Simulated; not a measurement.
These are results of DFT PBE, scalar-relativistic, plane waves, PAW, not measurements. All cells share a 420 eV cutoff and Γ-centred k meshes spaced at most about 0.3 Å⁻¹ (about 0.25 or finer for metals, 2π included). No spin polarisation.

All energies are static (0 K, no zero-point motion).

Question: Order these relaxed structures of CdSn₂O₃ by energy, lowest first, with the energy over the lowest of them.
A.

```xyz
6
Lattice="6.0859 0.0000 0.0000 -3.0429 5.2705 0.0000 0.0000 0.0000 3.0733" Properties=species:S:1:pos:R:3 pbc="T T T"
Cd    0.0000    0.0000    0.0000
Sn    0.0000    3.5137    1.5366
Sn    3.0429    1.7568    1.5366
O     3.0429    0.0000    0.0000
O    -1.5215    2.6353    0.0000
O     1.5215    2.6353    0.0000
```

B.

```xyz
12
Lattice="5.8272 0.0000 0.0000 -2.9136 5.0465 0.0000 0.0000 0.0000 7.6045" Properties=species:S:1:pos:R:3 pbc="T T T"
Cd    0.0000    0.0000    6.4235
Cd    0.0000    0.0000    3.2540
Sn    0.0000    3.3643    1.0844
Sn    0.0000    3.3643    5.5829
Sn    2.9136    1.6822    3.0530
Sn    2.9136    1.6822    6.1542
O    -1.3401    2.5906    7.1700
O     4.2519    2.4548    4.5928
O     1.3401    2.5906    7.1700
O     1.5753    2.4548    4.5928
O     0.0000    4.9117    7.1700
O     2.9136    0.1368    4.5928
```

C.

```xyz
6
Lattice="6.1008 0.0000 0.0000 -3.0504 5.2834 0.0000 0.0000 0.0000 3.0614" Properties=species:S:1:pos:R:3 pbc="T T T"
Cd    0.0000    0.0000    0.0000
Sn    0.0000    3.5223    0.0000
Sn    3.0504    1.7611    0.0000
O     3.0504    0.0000    1.5307
O     1.5252    2.6417    1.5307
O    -1.5252    2.6417    1.5307
```

Answer: B (0 meV/atom), A (171 meV/atom), C (220 meV/atom). Forms: B P3m1; A P6/mmm; C P6/mmm. Counting O atoms around Cd and Sn (those within 1.25 times the shortest such distance or 1.15 times the sum of covalent radii, 1.27 where that leaves under three; the shortest distance is added where it exceeds 1.18 times the sum of covalent radii; a slash parts the counts of unlike sites): B has Cd 6 from 3.2 Å/6+6 from 3.0 Å, Sn 3/6; A has Cd 6 from 3.0 Å, Sn 6; C has Cd 12 from 3.4 Å, Sn 6. Origin: A and C, invented; B, invented, then shaken at random and relaxed again. Shaken at random and relaxed again, A falls into B, 171 meV/atom lower, so it is a saddle point or a shallow minimum.

Weakly bound directions are ill-defined at this level, which has no dispersion term (P3m1), and this can change margins and order among such cells. Cells without such a test can be saddle points. Some types were kept out of the candidates beforehand, so the set may lack a known form.
